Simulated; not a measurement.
input.yaml

```yaml
crystal:
  lattice:
    - [4.2397810094, 0.0, 0.0]
    - [-2.1198905047, 3.6717580606, 0.0]
    - [0.0, 0.0, 2.6651711798]
  atoms:
    - { symbol: Ru, position: [0.0, 0.0, 0.0] }
    - { symbol: Ru, position: [0.3333333333, 0.6666666667, 0.5] }
    - { symbol: Ru, position: [0.6666666667, 0.3333333333, 0.5] }
hamiltonian:
  xc: r2scan
  pseudopotentials:
    kind: paw
    paw:
      Ru: "pseudopotentials/Ru.paw"
basis:
  ecutwfc: 500
  fft_grid_basis: typed
kpoints:
  mp_grid: { grid: [11, 11, 16], shift: [0, 0, 0] }
magnetization:
  spin_polarized: false
scf:
  occupations: { method: fermi_dirac, width: 0.1 }
```

Output

```
Engine: dft, x86_64-unknown-linux-gnu
Pseudopotentials: kind: paw
Pseudopotential: Ru, paw, valence charge 16, recommended cutoff 500 eV (meta_gga) 
Functional definition: r2SCAN
  parameter k0 = 0.174
  parameter k1 = 0.065
  parameter a1 = 4.9479
  exchange = r2scan_x(k0 = k0, k1 = k1, a1 = a1)
  correlation = r2scan_c
Crystal: 3 atoms, lattice volume = 41.490 Å³
Basis set: ecut = 500 eV, 1047 PW (Γ), exchange–correlation on 128×128×80 points (64 copies of the dense FFT grid, shifted against one another)
Bands: 29, of which v1, the nominal top of the filled ones, is band 24 counted from 1 (23 counted from 0)
Symmetry: 24 space group operations
Space group: P6/mmm (ITA 191), of the structure as read, at distance tolerance 3.5e-5 Å
k-points: 144 of 1936
Non-local potential: Ru, projectors of the file, l = 0: 3, l = 1: 2, l = 2: 2, l = 3: 1
PAW form: soft (Blöchl's): semilocal exchange-correlation on the pseudo side does not see the compensation charge
PAW frozen core: Ru, regenerated for the run's functional (the file was generated under x = pbe(κ = 0.804, μ = 0.2195149727645171), c = pbe(β = 0.06672455060314922))
PAW one-centre angular grid: Ru, 590 points (default); XC on 160 Gauss nodes
Initial density: superposition of atomic densities (neutral atoms: chi_scale 0, normalization atom), corrected by the library's trained network
Initial wavefunctions: pseudopotential atomic-orbital guess
Functional: x = r2scan, c = r2scan; τ floored in thin density (d = 2e-4 eV/Å³)
SCF iter   1: F=—  HF=-17671.335476 eV  |F-HF|=—  |Δ(HF+E_count)|=         —  Δρ=1.28e-2  dr2=2.50e-2  dr2_τ=2.39e-2  ethr=1.77e-3  ⟨swp⟩=4.9  Hψ=15022  notcnv=0
SCF iter   2: F=—  HF=-17671.362996 eV  |F-HF|=—  |Δ(HF+E_count)|=   2.75e-2  Δρ=7.21e-3  dr2=8.33e-3  dr2_τ=7.38e-4  ethr=5.21e-5  ⟨swp⟩=2.0  Hψ=9000  notcnv=0
SCF iter   3: F=—  HF=-17671.377532 eV  |F-HF|=—  |Δ(HF+E_count)|=   1.45e-2  Δρ=1.32e-2  dr2=1.49e-1  dr2_τ=8.44e-3  ethr=1.74e-5  ⟨swp⟩=2.3  Hψ=8020  notcnv=0  recentre
SCF iter   4: F=—  HF=-17671.366648 eV  |F-HF|=—  |Δ(HF+E_count)|=   1.09e-2  Δρ=1.90e-3  dr2=1.38e-3  dr2_τ=1.28e-4  ethr=1.74e-5  ⟨swp⟩=2.0  Hψ=6025  notcnv=0
SCF iter   5: F=—  HF=-17671.366987 eV  |F-HF|=—  |Δ(HF+E_count)|=   3.38e-4  Δρ=5.41e-4  dr2=5.28e-5  dr2_τ=4.96e-6  ethr=2.87e-6  ⟨swp⟩=2.4  Hψ=6149  notcnv=0
SCF iter   6: F=—  HF=-17671.367068 eV  |F-HF|=—  |Δ(HF+E_count)|=   8.19e-5  Δρ=7.96e-5  dr2=1.40e-6  dr2_τ=1.85e-7  ethr=1.10e-7  ⟨swp⟩=2.0  Hψ=6566  notcnv=0
SCF iter   7: F=—  HF=-17671.367071 eV  |F-HF|=—  |Δ(HF+E_count)|=   2.40e-6  Δρ=2.31e-5  dr2=1.87e-7  dr2_τ=1.41e-8  ethr=2.91e-9  ⟨swp⟩=2.0  Hψ=7651  notcnv=0
SCF iter   8: F=-17671.367071 eV  HF=-17671.367071 eV  |F-HF|=7.69e-9  |Δ(HF+E_count)|=   1.44e-7  Δρ=4.74e-6  dr2=6.05e-9  dr2_τ=5.96e-10  ethr=2.08e-10  ⟨swp⟩=2.1  Hψ=8245  notcnv=0
SCF 1 converged in 8 iterations: F = -17671.367071 eV  dr2 = 6.05e-9
SCF converged after 8 iterations
Free energy (F): -17671.367071 eV
Harris-Foulkes:  -17671.367071 eV  (|F-HF|=7.69e-9)
Internal energy: -17671.253531 eV  (E = F + TS)
E sigma→0 (E₀):  -17671.310301 eV
Entropy (-TS):   -0.113540 eV (-37.847 meV/atom)
Fermi energy:    23.058859 eV
--- Per-component energies (eV) ---
  E_band       = -228.338053
  E_kinetic    = 1542.799121
  E_local      = -3856.440681  (includes V_loc(G=0)·N_el)
  E_nonlocal   = 1030.126092
  E_hartree    = 1242.372817
  E_xc         = -552.162121
  E_vxc        = -799.857475  (∫ρ·V_xc dr)
  E_paw        = -10437.246979  (= ΣΔE_a)
  E_vpaw       = -686.003460  (= ΣTr[D̂ρ^β])
  E_aug_tail   = 0.000267  (compensation charges beyond the density's cutoff)
  E_vtau       = 56.289269  (kinetic-family band-sum trace: ∫τ·v_τ [+ j·A + Jᵃ·Aᵃ] dr)
  E_ewald      = -6639.769181
  E_core_change = -0.932867  (= ΣΔE_core)
  E_smearing   = -0.113540  (= −TS)
  E_closure    = 0.000000  (closes the sum)
  Σ components = -17671.367071   (vs F -17671.367071, Δ=0.00e0)
```

Launched by

```sh
dft run input.yaml --threads 1 --pin off --max-ram 3584MiB --backend cpu --events-out ev --progress --plain --runs-dir out
```

On 1 thread of Intel(R) Xeon(R) Platinum 8259CL CPU @ 2.50GHz (Skylake/Cascade Lake) (shared host) this took about 20 s of wall time and 20 s of CPU time.
